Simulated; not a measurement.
## Cd3HgTe4 and its competing phases

Theory: DFT PBE, scalar-relativistic, plane waves, PAW. All cells share a 420 eV cutoff and Γ-centred k meshes spaced at most about 0.3 Å⁻¹ (about 0.25 or finer for metals, 2π included). No spin polarisation.

The zero of energy is the elements' standard structures at the same level; no fitted shifts are applied. The references include crystalline Hg.

All energies are static (0 K, no zero-point motion). For metals, differences of a few meV/atom aren't resolved. These runs have no spin–orbit coupling, which can matter for Hg and Te. The reference form of Te is held partly by dispersion forces, which this level lacks.

The competitors are the elements and 7 reference phases of this chemical system (from databases or known types: Cd2Hg, CdHg, CdHg2, CdHg3, CdHgTe2, CdTe, HgTe), relaxed at the same level; other known phases may be missing.

The candidate was reached from: Cd and Hg ordered on zinc blende sites.

```
Cd Hg Te
1.0
     6.62934    0.00000    0.00000
     0.00000    6.62934    0.00000
     0.00000    0.00000    6.62934
Cd Hg Te
3 1 4
Direct
  0.00000 0.50000 0.50000
  0.50000 0.00000 0.50000
  0.50000 0.50000 0.00000
  0.00000 0.00000 0.00000
  0.74905 0.74905 0.25095
  0.74905 0.25095 0.74905
  0.25095 0.74905 0.74905
  0.25095 0.25095 0.25095
```

**Question.** Where does it stand against these competitors?

**Answer.** Too close to call. Its formation energy is -0.389 eV/atom. The lowest competing mixture at this composition is this:

```json
{"phase": "CdTe", "space group": "F-43m (No. 216)", "source": "COD", "share of atoms": "0.7500", "ΔE_f (eV/atom)": "-0.464"}
{"phase": "HgTe", "space group": "F-43m (No. 216)", "source": "Materials Project", "share of atoms": "0.2500", "ΔE_f (eV/atom)": "-0.175"}
```

The mixture lies at -0.392 eV/atom, and the candidate lies level with it within the noise. The candidate matches no cell in the subsets of the Crystallography Open Database and the Materials Project at hand.
